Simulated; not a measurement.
# C(111) with Br on 25 % of the top atoms and H on the rest: bands and core levels, part 2 of 3

Wanted: the XPS lines and the band structure of C(111) with Br on 25 % of the top atoms and H on the rest.

DFT, PBE, plane-wave PAW, scalar-relativistic; PAW set soft_1.

So far, gap on the k-mesh (eV): step 2 (relaxing the atoms) 2.74.

## 3. Layer-resolved bands, DOS and potential (continued)

Maxima picked by a test of local sharpness, so broad peaks and shoulders can be missing; peaks within 0.45 eV of a curve's cut are left out. Valence peaks, by row, the first 40 of 63 rows:

```
photon energy (eV)  binding energy (eV)  height (% of the maximum within 13 eV)  main shell  its share (%)
              21.2                10.02                                   33.45        C 2p          84.27
              21.2                9.022                                   22.62        C 2p          86.28
              21.2                7.422                                   50.06        C 2p          88.18
              21.2                5.972                                   72.92        C 2p          90.59
              21.2                4.222                                   90.92        C 2p          77.37
              21.2                2.972                                   61.12        C 2p           84.8
              21.2                1.872                                     100       Br 4p          67.51
              40.8                16.87                                   22.73        C 2s          50.49
              40.8                15.72                                   30.26        C 2p          48.11
              40.8                14.57                                   36.23        C 2p          48.75
              40.8                13.47                                   26.36        C 2p          50.21
              40.8                12.72                                    19.8        C 2p          52.81
              40.8                11.57                                   39.91        C 2p          69.12
              40.8                10.82                                   48.38        C 2p          72.38
              40.8                10.02                                   46.04        C 2p          71.61
              40.8                9.022                                   31.03        C 2p          74.76
              40.8                7.422                                   61.47        C 2p          85.33
              40.8                5.972                                   86.27        C 2p          90.51
              40.8                4.222                                     100        C 2p          83.99
              40.8                2.972                                   67.54        C 2p          90.18
              40.8                1.872                                   73.09        C 2p             50
               400                18.32                                   24.92        C 2s          92.17
               400                16.87                                   28.24        C 2s          86.74
               400                15.72                                   40.47        C 2s          77.08
               400                14.67                                   60.24        C 2s          55.39
               400                13.47                                   33.13        C 2s          78.31
               400                12.72                                   20.92        C 2s          84.48
               400                11.52                                   28.61        C 2s          79.54
               400                10.82                                   32.66        C 2s           76.9
               400                10.02                                   31.82        C 2s          77.37
               400                7.822                                   22.81        C 2s          54.18
               400                7.422                                    23.3        C 2s          51.77
               400                5.922                                   24.83        C 2p          47.65
               400                4.222                                   34.95       Br 4p          45.63
               400                1.822                                     100       Br 4p          92.94
              1487                18.32                                    12.4        C 2s          91.99
              1487                17.77                                   9.684        C 2s          87.67
              1487                16.82                                   14.99        C 2s          79.43
              1487                15.67                                   24.57        C 2s          63.06
              1487                14.77                                   48.59       Br 4s          68.45
```

The planar mean, electrostatic potential oscillates, so the rows of the table below give means over windows of 1 Å about each position, cut where the curve ends. Its maxima inside the range that stand out by 2 % of the span (Å: eV): 7.4: -0.153, 9.4: -0.984, 11.4: -1.08, 13.6: 0.261, 20.4: 5.33. Its minima: 7.1: -0.842, 8.4: -19.0, 10.4: -19.1, 12.4: -19.4, 14.7: -1.83.

From the valence-band maximum. The planar mean, electrostatic potential by z; means over each step:

```
z (Å)  planar mean, electrostatic potential (eV)
    0                                       4.37
    1                                       3.85
    2                                       3.69
    3                                       3.69
    4                                       3.69
    5                                       3.66
    6                                       3.29
    7                                     0.0366
    8                                      -12.4
    9                                      -8.19
   10                                      -11.8
   11                                      -9.26
   12                                      -10.8
   13                                      -9.71
   14                                     -0.439
   15                                     -0.379
   16                                       4.60
   17                                       5.31
   18                                       5.33
   19                                       5.33
   20                                       5.33
   21                                       5.05
```

The intensity has structure finer than the step of the table below, so its rows give means over 1 eV, whole bins alone (the curve runs from -22.2 to 1.45 eV). Peaks (eV: height): Br K-beta valence -1.8: 100.0; Br K-beta valence, E along x -1.8: 133; Br K-beta valence, E along y -1.8: 133; Br K-beta valence, E along z -4.1: 59.6; Br L3-N1 -14.6: 100.0.

Shapes are the site's partial DOS without matrix elements, which overweights lines from ligand s bands. Intensity against emission energy less the core level's binding energy, zero at the valence-band maximum; means over each step; 7 of 9 lines; values in % of the unpolarised maximum:

```
emission energy less the core level's binding energy (eV)  Br K-beta valence  Br K-beta valence, E along x  Br K-beta valence, E along y  Br K-beta valence, E along z  Br L3-N1    C K  C K, E along x
                                                      -21              0.754                         0.689                         0.689                         0.884      1.56  0.177           0.150
                                                      -20              0.910                         0.773                         0.773                          1.18      2.46   1.87            1.88
                                                      -19               1.11                         0.875                         0.875                          1.59      4.38   4.29            4.43
                                                      -18               1.34                         0.999                         0.999                          2.02      8.20   7.31            7.85
                                                      -17               1.58                          1.15                          1.15                          2.43      17.8   9.52            10.5
                                                      -16               1.79                          1.34                          1.34                          2.71      40.9   13.4            14.4
                                                      -15               1.96                          1.57                          1.57                          2.74      85.9   13.4            14.4
                                                      -14               2.20                          1.85                          1.85                          2.90      74.2   13.1            14.1
                                                      -13               2.64                          2.22                          2.22                          3.50      27.7   12.9            15.3
                                                      -12               3.35                          2.73                          2.73                          4.58      12.8   18.1            22.0
                                                      -11               4.38                          3.46                          3.46                          6.21      11.1   32.8            30.2
                                                      -10               5.64                          4.45                          4.45                          8.01      7.50   27.4            24.7
                                                       -9               7.63                          6.00                          6.00                          10.9      4.78   16.6            19.3
                                                       -8               11.2                          8.49                          8.49                          16.5      6.02   50.2            44.3
                                                       -7               15.9                          12.0                          12.0                          23.7      5.02   50.0            47.7
                                                       -6               22.7                          17.4                          17.4                          33.2      3.36   69.8            68.6
                                                       -5               34.2                          26.9                          26.9                          48.8      3.04   72.0            70.4
                                                       -4               49.4                          45.0                          45.0                          58.0      2.82   78.4            72.9
                                                       -3               71.1                          82.8                          82.8                          47.5      1.16   64.6            66.0
                                                       -2               96.2                           127                           127                          35.2     0.675   44.2            43.5
                                                       -1               74.2                           100                           100                          22.4     0.484   23.2            24.0
                                                        0               37.5                          50.0                          50.0                          12.3     0.370   4.53            6.40
```

Recipe: projected DOS times atomic cross section and asymmetry factor (unpolarised light, 60° from the beam), occupied states only, Fermi edge at 300 K, a Lorentzian width of 0.1 eV growing by 0 eV per eV of binding energy, and a resolution of 0.3 eV. Each atom is damped by exp[−depth/(λ cos θ)], θ = 60° from the normal, λ from the universal curve. Curves are cut 10 eV under the photon energy, above any shell that the free atom's threshold puts out of reach, or at the lower edge of the window: 11.2 eV at 21.2 eV, 22.3 eV at 40.8 eV, 22.3 eV at 400 eV, 22.3 eV at 1486.7 eV and 22.3 eV at 9251.7 eV. Matrix elements of the solid and inelastic losses aren't modelled, nor non-dipole terms, which matter above 3 keV.

Share of each shell in the spectrum's area (%), by photon energy:

```
shell  21.2 eV  40.8 eV  400 eV  1486.7 eV  9251.7 eV
Br 4s      0.0      0.6     9.9       19.5       49.0
Br 4p     15.1      5.2    21.1       35.7       28.3
 H 1s      5.2      3.9     0.4        0.1        0.0
 C 2s      2.1     15.8    51.6       41.0       22.4
 C 2p     77.7     74.5    17.0        3.7        0.3
```

Regions along c: top from 12.4 to 18.8 Å, middle from 9.2 to 12.4 Å, bottom from 3.0 to 9.2 Å. The top region's edge passes close to a layer, so the weights are only a guide.

States with weight above 0.08 nearest the zero at K of the zone, within the window kept, -6.6 to 7.2 eV (levels that the program groups as degenerate share a row):

```
E (eV)  weight, total  weight, top  weight, middle  weight, bottom
 -4.93           0.20         0.05            0.14            0.02
 -4.93           0.70         0.04            0.37            0.28
 -4.87           0.30         0.02            0.16            0.12
 -4.83           0.77         0.19            0.52            0.06
 -4.36           0.93         0.41            0.29            0.23
 -2.17           0.13         0.12            0.01            0.00
 -2.02           0.15         0.15            0.00            0.00
 -1.47           0.13         0.13            0.00            0.00
 -1.26           0.15         0.15            0.01            0.00
  3.16           0.16         0.13            0.03            0.00
```

States with weight above 0.08 nearest the zero at Γ of the zone, within the window kept, -6.6 to 7.2 eV (levels that the program groups as degenerate share a row):

```
E (eV)  weight, total  weight, top  weight, middle  weight, bottom
 -4.89           0.45         0.14            0.15            0.17
 -4.60           0.56         0.19            0.17            0.19
 -1.98           1.84         0.25            1.27            0.32
 -1.85           0.33         0.15            0.13            0.05
 -1.43           0.93         0.23            0.42            0.29
 -1.04           1.98         0.54            0.54            0.90
  0.00           2.00         0.30            1.00            0.69
  2.74           0.78         0.15            0.06            0.52
  3.11           0.69         0.22            0.07            0.35
  4.42           0.95         0.17            0.04            0.19
```

States with weight above 0.08 nearest the zero at M of the zone, within the window kept, -6.6 to 7.2 eV (levels that the program groups as degenerate share a row):

```
E (eV)  weight, total  weight, top  weight, middle  weight, bottom
 -4.89           0.18         0.06            0.04            0.08
 -4.60           0.15         0.08            0.03            0.05
 -4.24           0.67         0.18            0.17            0.31
 -4.18           0.33         0.09            0.09            0.16
 -3.14           0.66         0.18            0.30            0.18
 -3.09           0.32         0.07            0.15            0.09
 -2.94           0.66         0.10            0.35            0.22
 -2.91           0.33         0.05            0.18            0.10
 -1.85           0.56         0.50            0.05            0.01
  3.11           0.10         0.08            0.02            0.00
```

The largest force component on a free atom is 0.010 eV/Å, so the atoms are at rest for these settings too.

Run time: 2.5 min on 4 threads of Intel Xeon at 2.50GHz (Skylake/Cascade Lake), shared host (SCF, states at listed k-points and DOS, PBE, H7C24Br, 32 atoms, k-mesh 6×6×1, cutoff 420 eV).

(Part 2 of 3 ends here.)

[Logs are printed without paths, hosts, clocks, repeated set-up lines and the standing remarks that a program may print on its own settings, such as how far it seeks lower states.]

[Hosts, paths, dates, database ids (printed as entryN), source tags and the programs' standing remarks are cut or masked in the printed files.]

[Maps of the electrostatic potential energy from the program leave out the sawtooth potential of an applied field or a dipole correction, so their vacuum need not be flat; work functions include it.]
